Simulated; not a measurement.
**What DFT gives for AlH₂**

```
Al H
1.0
     4.49899   -0.00896   -0.00158
    -0.00896    4.45514   -0.04096
    -0.00104   -0.02712    2.97445
Al H
2 4
Direct
  0.01505 0.03490 0.98725
  0.53388 0.54777 0.47991
  0.33903 0.27755 0.00787
  0.17411 0.80529 0.50415
  0.69329 0.73225 0.97368
  0.81084 0.16654 0.51565
```

Level: r2SCAN, no spin polarisation; 500 eV; 4×4×6 (shifted by 0.5, 0, 0 steps) mesh; fermi-dirac occupations (width 0.1 eV); the program, fixed geometry.

Problem. How is the charge shared?

Solution. Bader charges in e: Al +1.63 to +1.90, H -0.94 to -0.83. In the mean Al gives up most and H takes most.

Problem. What is the formation energy?

Solution. 0.36 eV an atom against the elements' usual phases (free molecules for gases, crystals otherwise, with no correction for O₂ or N₂), so at this geometry it isn't bound against them. Relaxing would lower it.

Problem. Which atom feels the largest force, and which way?

Solution. The largest is on Al2: 0.73 eV/Å, components (-0.52, -0.51, -0.08). It makes 132° with the line to a nearest neighbour, H5 at 1.82 Å.

Problem. Is there a gap?

Solution. It is a metal, with about 1.3 states/eV a cell as the mean within 0.25 eV of the Fermi level, mostly Al s (47 %) and Al p (38 %).

Origin: a cell with some sites substituted, so it need not be a known compound. Caveats: the k mesh is coarse if the cell is a metal.

Timing: the run behind this (6 atoms in its input, 3 SCF iterations) took 55 s of wall time on 2 threads (processor not recorded). The program was a development build.
